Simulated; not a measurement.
## Relaxing AlRuSe₃

The calculation used DFT PBE, scalar-relativistic, plane waves, PAW. Cutoff 420 eV, Γ-centred k mesh, Gaussian smearing, no spin polarisation in the final step.

The start puts AlRuSe₃ on the cubic perovskite structure type (Pm-3m, No. 221), with Al in place of Sr, Ru in place of Ti, Se in place of O, at a guessed volume.

```
Al Ru Se
1.0
     4.65450    0.00000    0.00000
     0.00000    4.65450    0.00000
     0.00000    0.00000    4.65450
Al Ru Se
1 1 3
Direct
  0.00000 0.00000 0.00000
  0.50000 0.50000 0.50000
  0.00000 0.50000 0.50000
  0.50000 0.00000 0.50000
  0.50000 0.50000 0.00000
```

Cell and atoms relax at zero pressure; the relaxation can't lower the symmetry of the start. After a coarse first stage the cell is made exact in the group found at 0.06 Å.

Energies over the elements count from the elements' standard structures at the same level, with no empirical corrections.

Describe the relaxed structure.

It keeps Pm-3m (No. 221). The result still has the cubic perovskite structure. Conventional cell: a = 4.891 Å. Al is coordinated by 12 Se at 3.46 Å; around Ru lie 6 Se at 2.45 Å; Se has 2 Ru at 2.45 Å.

```
Al Ru Se
1.0
     4.89133    0.00000    0.00000
     0.00000    4.89133    0.00000
     0.00000    0.00000    4.89133
Al Ru Se
1 1 3
Cartesian
  0.0000 0.0000 0.0000
  2.4457 2.4457 2.4457
  0.0000 2.4457 2.4457
  2.4457 0.0000 2.4457
  2.4457 2.4457 0.0000
```

What are its volume, energy, density and gap?

The volume per atom is 23.41 Å³ and the density is 5.18 g/cm³. The energy over the elements is 0.42 eV/atom and the gap on the 8×8×8 mesh is 0 eV (a metal).

The final run used a 8×8×8 mesh on its 5-atom cell and 0.10 eV smearing. For metals, differences of a few meV/atom aren't resolved. Symmetry constrained the relaxation, so the result can be a saddle point.

Cost: 3 runs of about 0.91 core-minutes in all, on Arm Neoverse V1 (shared hosts).